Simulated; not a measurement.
Theory: DFT PBE, scalar-relativistic, plane waves, PAW. All cells share a 420 eV cutoff and Γ-centred k meshes spaced at most about 0.3 Å⁻¹ (about 0.25 or finer for metals, 2π included). No spin polarisation.

Temperature and zero-point effects are left out.

Two relaxed structures of As₄Se:

A.

```xyz
10
Lattice="1.9152 1.1057 17.1656 -1.9152 1.1057 17.1656 0.0000 -2.2115 17.1656" Properties=species:S:1:pos:R:3 pbc="T T T"
As    0.0000    0.0000   38.7200
As    0.0000    0.0000   22.8839
As    0.0000    0.0000   12.7769
As    0.0000    0.0000   28.6129
As    0.0000    0.0000    7.9285
As    0.0000    0.0000   43.5684
As    0.0000    0.0000   17.8956
As    0.0000    0.0000   33.6012
Se    0.0000    0.0000    2.3582
Se    0.0000    0.0000   49.1386
```

B.

```xyz
5
Lattice="3.4340 -1.8937 0.0000 3.4340 1.8937 0.0000 -3.2294 0.0000 8.4805" Properties=species:S:1:pos:R:3 pbc="T T T"
As   -1.3572    0.0000    6.6363
As    1.0183    0.0000    5.2643
As    2.6203    0.0000    3.2162
As    4.9958    0.0000    1.8443
Se    0.0000    0.0000    0.0000
```

Problem. Which form is favoured at zero pressure, and by what margin per atom?

Solution. B is lower, by 9 meV/atom. A has space group R-3m (No. 166), 21.8 Å³/atom and no gap on its mesh; B has space group C2/m (No. 12), 22.1 Å³/atom and no gap. Counting As atoms around Se (those within 1.25 times the shortest such distance or 1.15 times the sum of covalent radii; a plus sign parts nearer from farther groups), A has Se 3+3 and B has Se 2+4. A and B both hold As–As nets. Even the lower one lies +0.07 eV/atom against the reference forms of the elements (uncorrected), so neither is stable at this level. Both come from invented guesses.

The k mesh leaves some 4 meV/atom of noise in the energy of each metallic cell. No dispersion correction is applied, so the spacing and binding between layers, chains or molecules are poorly described (R-3m), and this can change margins and order among such cells. Cells relaxed within their symmetry can be saddle points.
